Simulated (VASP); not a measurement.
# BeTe in VASP: one cell, several levels of theory

What does VASP give for BeTe in the zincblende structure, under +4.0 % strain along [111] alone, the cell held fixed? Runs: PBE, r2SCAN.

Code: VASP 6.6.1. PAW datasets, plane waves. No spin polarisation and no zero-point or thermal motion.

**1. The structure to begin with**

The cell comes from an earlier relaxation with r2SCAN in another program, then strained, with the atoms relaxed again.

The symmetry is R3m (No. 160, trigonal); conventional cell a = 4.000 Å, c = 10.195 Å, 23.55 Å³ an atom. Around Be lie 4 Te at 2.47–2.53 Å; around Te lie 4 Be at 2.47–2.53 Å.

The structure in full:

Space group R3m:H (No. 160). a = 4.000 Å, b = 4.000 Å, c = 10.195 Å, α = 90.00°, β = 90.00°, γ = 120.00°
| atom | site | symmetry | x | y | z |
| --- | --- | --- | --- | --- | --- |
| Be | 3a | 3m | 0.6667 | 0.3333 | 0.3323 |
| Te | 3a | 3m | 0.6667 | 0.3333 | 0.0843 |

**2. Single point with PBE**

INCAR reads:

```
ENCUT = 520.000000
SIGMA = 0.020000
EDIFF = 1.00e-07
GGA = PE
PREC = Accurate
IBRION = -1
ISIF = 2
ISMEAR = -1
NBANDS = 11
NELM = 120
NSW = 0
LASPH = .TRUE.
LCHARG = .TRUE.
LELF = .TRUE.
LWAVE = .FALSE.
LREAL = .FALSE.
```

KPOINTS reads:

```
KPOINTS created by Atomic Simulation Environment
0
Gamma
8 8 8
0 0 0
```

KPOINTS_OPT reads:

```
special points
6
Reciprocal
0.0000000000 0.0000000000 0.0000000000 1
-0.5000000000 -0.5000000000 0.0000000000 1
-0.3750000000 -0.3750000000 0.2500000000 1
-0.3750000000 0.0000000000 0.3750000000 1
0.0000000000 0.0000000000 0.5000000000 1
-0.5000000000 -0.2500000000 0.2500000000 1
```

POSCAR reads:

```
Be Te
 1.0000000000000000
     0.0761842629000000    2.9048078852999999    2.9048078852999999
     2.9048078852999999    0.0761842629000000    2.9048078852999999
     2.9048078852999999    2.9048078852999999    0.0761842629000000
 Be  Te
   1   1
Cartesian
  0.0059083265666127  0.0059083265666127  0.0059083265666127
  1.4655416818083875  1.4655416818083875  1.4655416818083873
```

The run uses the recommended PBE PAW datasets (8 valence electrons a neutral cell).

Started as:

```console
$ mpirun -np 1 vasp_std
```

Printed to the terminal (iteration lines stand in OSZICAR):

```text
POSCAR found type information on POSCAR BeTe
 POSCAR found :  2 types and       2 ions
 LDA part: xc-table for (Slater+PW92), standard interpolation
 POSCAR, INCAR and KPOINTS ok, starting setup
 FFT: planning ... GRIDC
 FFT: planning ... GRID_SOFT
 FFT: planning ... GRID
 WAVECAR not read
 entering main loop
 Start KPOINTS_OPT (optional k-point list driver)
k-point batch [1-6\6]
```

OSZICAR:

```text
N       E                     dE             d eps       ncg     rms          rms(c)
DAV:   1     0.192813384065E+02    0.19281E+02   -0.31848E+03  1430   0.577E+02
DAV:   2    -0.654125439382E+01   -0.25823E+02   -0.24595E+02  1872   0.898E+01
DAV:   3    -0.768668157637E+01   -0.11454E+01   -0.11434E+01  1911   0.202E+01
DAV:   4    -0.769831589896E+01   -0.11634E-01   -0.11633E-01  1703   0.231E+00
DAV:   5    -0.769855016971E+01   -0.23427E-03   -0.23427E-03  1832   0.315E-01    0.383E+00
DAV:   6    -0.762379788845E+01    0.74752E-01   -0.82431E-02  1649   0.115E+00    0.231E+00
DAV:   7    -0.760023307692E+01    0.23565E-01   -0.82889E-02  1694   0.127E+00    0.387E-01
DAV:   8    -0.760103327486E+01   -0.80020E-03   -0.52786E-03  1628   0.412E-01    0.819E-02
DAV:   9    -0.760125859441E+01   -0.22532E-03   -0.26213E-04  1759   0.966E-02    0.362E-02
DAV:  10    -0.760133481053E+01   -0.76216E-04   -0.94284E-05  1568   0.505E-02    0.146E-02
DAV:  11    -0.760133689971E+01   -0.20892E-05   -0.22740E-06  1898   0.925E-03    0.890E-03
DAV:  12    -0.760133925647E+01   -0.23568E-05   -0.45391E-06  1549   0.118E-02    0.371E-03
DAV:  13    -0.760133928465E+01   -0.28188E-07   -0.38216E-08  1878   0.134E-03
   1 F= -.76013393E+01 E0= -.76013393E+01  d E =-.448247E-11
       N       E                     dE             ncg
DAV:   1     0.844677270309E+03   -0.12498E+04      132
DAV:   2     0.699489589366E+03   -0.14519E+03      169
DAV:   3     0.693652530634E+03   -0.58371E+01      173
DAV:   4     0.693593512075E+03   -0.59019E-01      165
DAV:   5     0.693592258768E+03   -0.12533E-02      167
DAV:   6     0.693592222107E+03   -0.36661E-04      178
DAV:   7     0.693592221123E+03   -0.98395E-06      164
DAV:   8     0.693592221085E+03   -0.38842E-07      143
```

The lines after F= are the extra pass for the points of KPOINTS_OPT, at fixed density; their E is not a total energy.

From OUTCAR:

```text
k-points           NKPTS =     65   k-points in BZ     NKDIM =     65   number of bands    NBANDS=     11

   NELECT =       8.0000    total number of electrons

   dimension x,y,z NGX =    32 NGY =   32 NGZ =   32
   dimension x,y,z NGXF=    64 NGYF=   64 NGZF=   64

  energy-cutoff  :      520.00
  volume of cell :       47.09
      direct lattice vectors                 reciprocal lattice vectors
     0.076184263  2.904807885  2.904807885    -0.179052408  0.174476422  0.174476422
     2.904807885  0.076184263  2.904807885     0.174476422 -0.179052408  0.174476422
     2.904807885  2.904807885  0.076184263     0.174476422  0.174476422 -0.179052408

 k-points in reciprocal lattice and weights: KPOINTS created by Atomic Simulation Env
   0.00000000  0.00000000  0.00000000       0.002
   0.12500000  0.00000000  0.00000000       0.012
   0.25000000  0.00000000  0.00000000       0.012
   0.37500000  0.00000000  0.00000000       0.012
   0.50000000  0.00000000  0.00000000       0.006
   0.12500000  0.12500000  0.00000000       0.012
   0.25000000  0.12500000 -0.00000000       0.023
   0.37500000  0.12500000  0.00000000       0.023
[... 57 more k-points ...]

 E-fermi :   5.0143

 k-point     1 :       0.0000    0.0000    0.0000
  band No.  band energies     occupation
      1      -7.4424      2.00000
      2       4.3465      2.00000
      3       4.6057      2.00000
      4       4.6057      2.00000
      5       7.6024      0.00000
      6       8.2860      0.00000
      7       8.3026      0.00000
      8       8.3026      0.00000
      9      12.7778      0.00000
     10      14.6633      0.00000
     11      14.6633      0.00000

 k-point     2 :       0.1250    0.0000    0.0000
  band No.  band energies     occupation
      1      -7.3018      2.00000
      2       3.3306      2.00000
      3       4.1694      2.00000
      4       4.3702      2.00000
      5       7.7515      0.00000
      6       8.3888      0.00000
      7       8.6304      0.00000
      8       9.4915      0.00000
      9      13.2082      0.00000
     10      13.6818      0.00000
     11      13.8592      0.00000

 k-point     3 :       0.2500    0.0000    0.0000
  band No.  band energies     occupation
      1      -6.9159      2.00000
      2       1.4217      2.00000
      3       3.7793      2.00000
      4       3.9268      2.00000
      5       7.6064      0.00000
      6       8.8357      0.00000
      7       9.1235      0.00000
      8      11.3134      0.00000
      9      13.2395      0.00000
     10      13.5673      0.00000
     11      13.6825      0.00000

 k-point     4 :       0.3750    0.0000    0.0000
  band No.  band energies     occupation
      1      -6.4303      2.00000
      2      -0.0869      2.00000
      3       3.4819      2.00000
      4       3.5828      2.00000
      5       7.4195      0.00000
      6       9.0000      0.00000
      7       9.2386      0.00000
      8      12.2785      0.00000
      9      13.7644      0.00000
     10      14.4978      0.00000
     11      14.7821      0.00000

 k-point     5 :       0.5000    0.0000    0.0000
  band No.  band energies     occupation
      1      -6.1805      2.00000
      2      -0.6891      2.00000
      3       3.3756      2.00000
      4       3.4587      2.00000
      5       7.3493      0.00000
      6       8.9802      0.00000
      7       9.2080      0.00000
      8      12.2928      0.00000
      9      14.9323      0.00000
     10      15.8123      0.00000
     11      16.2269      0.00000

 k-point     6 :       0.1250    0.1250    0.0000
  band No.  band energies     occupation
      1      -7.2601      2.00000
      2       3.4230      2.00000
      3       3.8354      2.00000
      4       4.0273      2.00000
      5       7.7752      0.00000
      6       8.7203      0.00000
      7       9.1515      0.00000
      8       9.2516      0.00000
      9      12.6162      0.00000
     10      13.6056      0.00000
     11      14.8957      0.00000

 k-point     7 :       0.2500    0.1250   -0.0000
  band No.  band energies     occupation
      1      -6.9591      2.00000
      2       1.9793      2.00000
      3       3.3530      2.00000
      4       3.6360      2.00000
      5       7.8453      0.00000
      6       8.9721      0.00000
      7       9.6636      0.00000
      8      10.3188      0.00000
      9      12.7091      0.00000
     10      14.2595      0.00000
     11      14.6058      0.00000

[... the tables of k-points 8 to 65 left out ...]

  Total       -0.5043545     -0.5043545     -0.5043545     -0.3636317     -0.3636317     -0.3636317
  in kB      -17.1589470    -17.1589470    -17.1589470    -12.3713311    -12.3713311    -12.3713311
  external PRESSURE =     -17.1589470 kB  Pullay stress =       0.0000000 kB

 POSITION                                       TOTAL-FORCE (eV/Angst)
 -----------------------------------------------------------------------------------
      0.00591      0.00591      0.00591         0.008096      0.008096      0.008096
      1.46554      1.46554      1.46554        -0.008096     -0.008096     -0.008096
 -----------------------------------------------------------------------------------
    total drift:                                0.000034      0.000034      0.000034

  FREE ENERGIE OF THE ION-ELECTRON SYSTEM (eV)
  ---------------------------------------------------
  free  energy   TOTEN  =        -7.6013392847 eV

  energy  without entropy=       -7.6013392846  energy(sigma->0) =       -7.60133928
```

Run time: 31 s. Hardware: 1 MPI rank of Intel Xeon Platinum 8488C, shared host; peak memory 0.2 GiB.

The levels at the points of KPOINTS_OPT are read from vasprun.xml.

Band energies at the special points (eV, zero at the top of v, the last band that the electrons fill by count):

| point | v−1 | v | c | c+1 |
| --- | --- | --- | --- | --- |
| Γ | 0.00 | 0.00 | 3.00 | 3.68 |
| X | -2.66 | -2.40 | 1.97 | 2.69 |
| U | -3.70 | -2.03 | 2.83 | 4.86 |
| K | -3.65 | -2.26 | 2.55 | 5.41 |
| L | -1.23 | -1.15 | 2.74 | 4.37 |
| W | -3.50 | -3.04 | 5.05 | 5.22 |

PBE gives an indirect gap of 1.97 eV, from Γ to X; the least direct gap is 3.00 eV. Pressure: -1.72 GPa, and the largest force is 0.014 eV/Å, on atom 1 (Be).

Axes a, b and c in the maps are those of this run's conventional cell (a, b, c = 4.000, 4.000, 10.195 Å).

Density in a lattice plane of the grid's cell (edges 4.00 and 10.19 Å, at 0.000 of the third edge), which holds Be and Te.

Ten even steps from '0' (-0.44 e/Å³) to '9' (0.56 e/Å³):
```
6655555556
7755444557
9975444579
6896555698
0597555795
7897656798
8876555678
5555555555
4444555444
4445565544
4456777654
4456898654
4456787654
4445565544
4444555444
4445555544
4455666554
5566777665
5667777766
4566666665
```
Columns run along the first of these edges and rows up along the second, over one cell in 10 and 20 even steps from the bottom left corner. Atoms in the plane (fractional): Be at (0.00, 1.00), Te at (0.00, 0.75).

ELF in the same plane.

Ten even steps from ' ' (0.00) to '@' (0.92):
```
----------::--------
@@@@**::      ::**@@
@@@@%%++..  ..++%%@@
##%%%%##--..--##%%%%
==##@@@@++::++@@@@##
##%%@@@@**--**@@@@%%
%%%%%%##==::==##%%%%
====--::......::--==
      ..--==--..    
    ..==**##**==..  
    ::**%%@@%%**::  
    --##@@@@@@##--  
    --##@@@@@@##--  
    ..--**##**--..  
      ..::::::..    
      ::--==--::    
  ..--++######++--..
::--**##%%%%%%##**--
  --##%%%%%%%%%%##--
    ++##########++  
```
Columns run along the first of these edges and rows up along the second, over one cell in 10 and 20 even steps from the bottom left corner. Atoms in the plane (fractional): Be at (0.00, 1.00), Te at (0.00, 0.75).

Both are smooth fields of the valence electrons: close to the nuclei they are not physical.

Maxima of ELF outside the ion cores: 0.93 on the Be–Te line, 1.2 Å from Be.

**3. Single point with r2SCAN**

INCAR reads:

```
ENCUT = 520.000000
SIGMA = 0.010000
EDIFF = 1.00e-07
ALGO = Normal
METAGGA = R2SCAN
PREC = Accurate
IBRION = -1
ISIF = 2
ISMEAR = 0
NBANDS = 11
NELM = 120
NSW = 0
LASPH = .TRUE.
LCHARG = .FALSE.
LWAVE = .FALSE.
LREAL = .FALSE.
```

KPOINTS is that of step 2.

KPOINTS_OPT is that of step 2.

POSCAR is that of step 2.

Started as:

```console
$ mpirun -np 1 vasp_std
```

Printed to the terminal (iteration lines stand in OSZICAR):

```text
POSCAR found type information on POSCAR BeTe
 POSCAR found :  2 types and       2 ions
 -----------------------------------------------------------------------------
|                                                                             |
|                                                                             |
|     You enforced a specific xc type in the INCAR file but a different       |
|     I HOPE YOU KNOW WHAT YOU ARE DOING!                                     |
|                                                                             |
 -----------------------------------------------------------------------------

 LDA part: xc-table for (None), standard interpolation
 POSCAR, INCAR and KPOINTS ok, starting setup
 FFT: planning ... GRIDC
 FFT: planning ... GRID_SOFT
 FFT: planning ... GRID
 WAVECAR not read
 entering main loop
 Start KPOINTS_OPT (optional k-point list driver)
k-point batch [1-6\6]
```

OSZICAR:

```text
N       E                     dE             d eps       ncg     rms          rms(c)
DAV:   1    -0.385744413411E+01   -0.38574E+01   -0.32929E+03  1430   0.594E+02
DAV:   2    -0.305779948676E+02   -0.26721E+02   -0.25448E+02  1856   0.926E+01
DAV:   3    -0.317473794527E+02   -0.11694E+01   -0.11673E+01  1911   0.208E+01
DAV:   4    -0.317572514083E+02   -0.98720E-02   -0.98711E-02  1686   0.220E+00
DAV:   5    -0.317574199806E+02   -0.16857E-03   -0.16857E-03  1838   0.280E-01    0.430E+00
DAV:   6    -0.306513003127E+02    0.11061E+01   -0.15748E-01  1508   0.259E+00    0.311E+00
DAV:   7    -0.306604922348E+02   -0.91919E-02   -0.13783E-01  1677   0.214E+00    0.371E-01
DAV:   8    -0.306583251903E+02    0.21670E-02   -0.81523E-03  1687   0.433E-01    0.398E-01
DAV:   9    -0.306589578883E+02   -0.63270E-03   -0.82587E-04  1674   0.195E-01    0.145E-01
DAV:  10    -0.306590103719E+02   -0.52484E-04   -0.11099E-04  1775   0.625E-02    0.393E-02
DAV:  11    -0.306590145388E+02   -0.41670E-05   -0.14429E-05  1666   0.292E-02    0.152E-02
DAV:  12    -0.306590154431E+02   -0.90428E-06   -0.62009E-07  1588   0.642E-03    0.174E-03
DAV:  13    -0.306590155152E+02   -0.72066E-07   -0.27568E-07  1666   0.247E-03
   1 F= -.30659016E+02 E0= -.30659016E+02  d E =-.197917E-38
       N       E                     dE             ncg
DAV:   1     0.836805740275E+03   -0.12577E+04      132
DAV:   2     0.683269513983E+03   -0.15354E+03      169
DAV:   3     0.677464394110E+03   -0.58051E+01      173
DAV:   4     0.677411817291E+03   -0.52577E-01      165
DAV:   5     0.677410776876E+03   -0.10404E-02      167
DAV:   6     0.677410748022E+03   -0.28854E-04      178
DAV:   7     0.677410747246E+03   -0.77624E-06      158
DAV:   8     0.677410747216E+03   -0.29872E-07      146
```

From OUTCAR:

```text
k-points           NKPTS =     65   k-points in BZ     NKDIM =     65   number of bands    NBANDS=     11

   NELECT =       8.0000    total number of electrons

   dimension x,y,z NGX =    32 NGY =   32 NGZ =   32
   dimension x,y,z NGXF=    64 NGYF=   64 NGZF=   64

  energy-cutoff  :      520.00
  volume of cell :       47.09
      direct lattice vectors                 reciprocal lattice vectors
     0.076184263  2.904807885  2.904807885    -0.179052408  0.174476422  0.174476422
     2.904807885  0.076184263  2.904807885     0.174476422 -0.179052408  0.174476422
     2.904807885  2.904807885  0.076184263     0.174476422  0.174476422 -0.179052408

 k-points in reciprocal lattice and weights: KPOINTS created by Atomic Simulation Env
   0.00000000  0.00000000  0.00000000       0.002
   0.12500000  0.00000000  0.00000000       0.012
   0.25000000  0.00000000  0.00000000       0.012
   0.37500000  0.00000000  0.00000000       0.012
   0.50000000  0.00000000  0.00000000       0.006
   0.12500000  0.12500000  0.00000000       0.012
   0.25000000  0.12500000 -0.00000000       0.023
   0.37500000  0.12500000  0.00000000       0.023
[... 57 more k-points ...]

 E-fermi :   4.5342

 k-point     1 :       0.0000    0.0000    0.0000
  band No.  band energies     occupation
      1      -8.0811      2.00000
      2       4.1684      2.00000
      3       4.4456      2.00000
      4       4.4456      2.00000
      5       7.9212      0.00000
      6       8.5565      0.00000
      7       8.5565      0.00000
      8       8.7026      0.00000
      9      13.3140      0.00000
     10      15.0072      0.00000
     11      15.0072      0.00000

 k-point     2 :       0.1250    0.0000    0.0000
  band No.  band energies     occupation
      1      -7.9309      2.00000
      2       3.1577      2.00000
      3       3.9910      2.00000
      4       4.2049      2.00000
      5       8.0716      0.00000
      6       8.6602      0.00000
      7       8.8988      0.00000
      8       9.9079      0.00000
      9      13.7619      0.00000
     10      14.0761      0.00000
     11      14.2266      0.00000

 k-point     3 :       0.2500    0.0000    0.0000
  band No.  band energies     occupation
      1      -7.5176      2.00000
      2       1.1680      2.00000
      3       3.5895      2.00000
      4       3.7460      2.00000
      5       7.9176      0.00000
      6       9.1153      0.00000
      7       9.4117      0.00000
      8      11.8084      0.00000
      9      13.6374      0.00000
     10      14.0630      0.00000
     11      14.1033      0.00000

 k-point     4 :       0.3750    0.0000    0.0000
  band No.  band energies     occupation
      1      -6.9945      2.00000
      2      -0.4252      2.00000
      3       3.2801      2.00000
      4       3.3866      2.00000
      5       7.7168      0.00000
      6       9.2736      0.00000
      7       9.5174      0.00000
      8      12.7702      0.00000
      9      14.2693      0.00000
     10      15.0545      0.00000
     11      15.2577      0.00000

 k-point     5 :       0.5000    0.0000    0.0000
  band No.  band energies     occupation
      1      -6.7235      2.00000
      2      -1.0659      2.00000
      3       3.1689      2.00000
      4       3.2564      2.00000
      5       7.6417      0.00000
      6       9.2456      0.00000
      7       9.4782      0.00000
      8      12.7603      0.00000
      9      15.5125      0.00000
     10      16.5071      0.00000
     11      16.8449      0.00000

 k-point     6 :       0.1250    0.1250    0.0000
  band No.  band energies     occupation
      1      -7.8862      2.00000
      2       3.2590      2.00000
      3       3.6547      2.00000
      4       3.8536      2.00000
      5       8.0207      0.00000
      6       9.0540      0.00000
      7       9.4454      0.00000
      8       9.6543      0.00000
      9      13.0151      0.00000
     10      14.1490      0.00000
     11      15.2552      0.00000

 k-point     7 :       0.2500    0.1250   -0.0000
  band No.  band energies     occupation
      1      -7.5638      2.00000
      2       1.7548      2.00000
      3       3.1519      2.00000
      4       3.4548      2.00000
      5       8.0955      0.00000
      6       9.3240      0.00000
      7       9.9885      0.00000
      8      10.6827      0.00000
      9      13.1726      0.00000
     10      14.8414      0.00000
     11      15.0384      0.00000

[... the tables of k-points 8 to 65 left out ...]

  Total       -0.5809755     -0.5809755     -0.5809755     -0.3782048     -0.3782048     -0.3782048
  in kB      -19.7657176    -19.7657176    -19.7657176    -12.8671330    -12.8671330    -12.8671330
  external PRESSURE =     -19.7657176 kB  Pullay stress =       0.0000000 kB

 POSITION                                       TOTAL-FORCE (eV/Angst)
 -----------------------------------------------------------------------------------
      0.00591      0.00591      0.00591         0.002579      0.002579      0.002579
      1.46554      1.46554      1.46554        -0.002579     -0.002579     -0.002579
 -----------------------------------------------------------------------------------
    total drift:                               -0.000007     -0.000007     -0.000007

  FREE ENERGIE OF THE ION-ELECTRON SYSTEM (eV)
  ---------------------------------------------------
  free  energy   TOTEN  =       -30.6590155152 eV

  energy  without entropy=      -30.6590155152  energy(sigma->0) =      -30.65901552
```

Run time: 79 s. Hardware: 1 MPI rank of Intel Xeon Platinum 8488C, shared host; peak memory 0.21 GiB.

The levels at the points of KPOINTS_OPT are read from vasprun.xml.

Band energies at the special points (eV, zero at the top of v, the last band that the electrons fill by count):

| point | v−1 | v | c | c+1 |
| --- | --- | --- | --- | --- |
| Γ | 0.00 | 0.00 | 3.48 | 4.11 |
| X | -2.77 | -2.50 | 2.32 | 3.02 |
| U | -3.83 | -2.11 | 3.21 | 5.32 |
| K | -3.78 | -2.35 | 2.91 | 5.90 |
| L | -1.28 | -1.19 | 3.20 | 4.80 |
| W | -3.63 | -3.14 | 5.44 | 5.82 |

The r2SCAN gap is 2.32 eV and indirect (Γ to X), with 3.48 eV as the least direct one. Pressure: -1.98 GPa; the forces vanish within 0.01 eV/Å.

**4. Summary**

```
 level  gap (eV)  pressure (GPa)
   PBE      1.97           -1.72
r2SCAN      2.32           -1.98
```

What this shows: The gap spans 1.97 eV (PBE) to 2.32 eV (r2SCAN). Spin-orbit coupling is left out, though the cell holds Te (Z = 52); in an element this heavy it can shift bands and gaps by tenths of an eV.
